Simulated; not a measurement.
## What DFT gives for YSi$_{2}$Rh$_{2}$

```
CELL_PARAMETERS angstrom
0.00000 4.11585 0.00000
4.11585 0.00000 0.00000
2.05792 2.05792 -4.72282
ATOMIC_POSITIONS crystal
Y 0.00000 0.00000 0.00000
Rh 0.75000 0.25000 0.50000
Rh 0.25000 0.75000 0.50000
Si 0.37500 0.37500 0.25000
Si 0.62500 0.62500 0.75000
```

The numbers come from plane-wave PAW DFT: PBE, no spin polarisation, 420 eV, 9×9×9 Γ-centred k points, fermi-dirac occupations (width 0.0392 eV). Nothing was relaxed.

- Formation energy: -1.09 eV an atom against the elements' usual phases (free molecules for gases, crystals otherwise, with no correction for O₂ or N₂), so it is bound against them; other compounds may still compete. Relaxing would lower it.
- Charges: Bader charges in e: Y +1.70, Si +0.27, Rh -1.12. In the mean Y gives up most and Rh takes most.
- Forces: The largest is on Si4 (and as large on other atoms): 0.51 eV/Å, components (0.00, 0.00, 0.51). It makes 0° with the line to a nearest neighbour, Si5 at 2.36 Å, pointing towards it.
- Stress: The pressure is 5.9 GPa (compression positive), so with the atoms held at these fractions the cell would first expand. The principal stresses 2.3, 2.3, 12.9 GPa differ, so its shape would change too.
- At the Fermi level: It is a metal, with about 2.6 states/eV a cell as the mean within 0.25 eV of the Fermi level, mostly Rh d (45 %), Y d (24 %) and Si p (23 %).

Origin: a known structure type with other elements, at an estimated volume, so it need not be a known compound.

Time and hardware: the run behind this (5 atoms in its input) needed 41 s (wall time) on one thread (processor not recorded). The program was a development build.
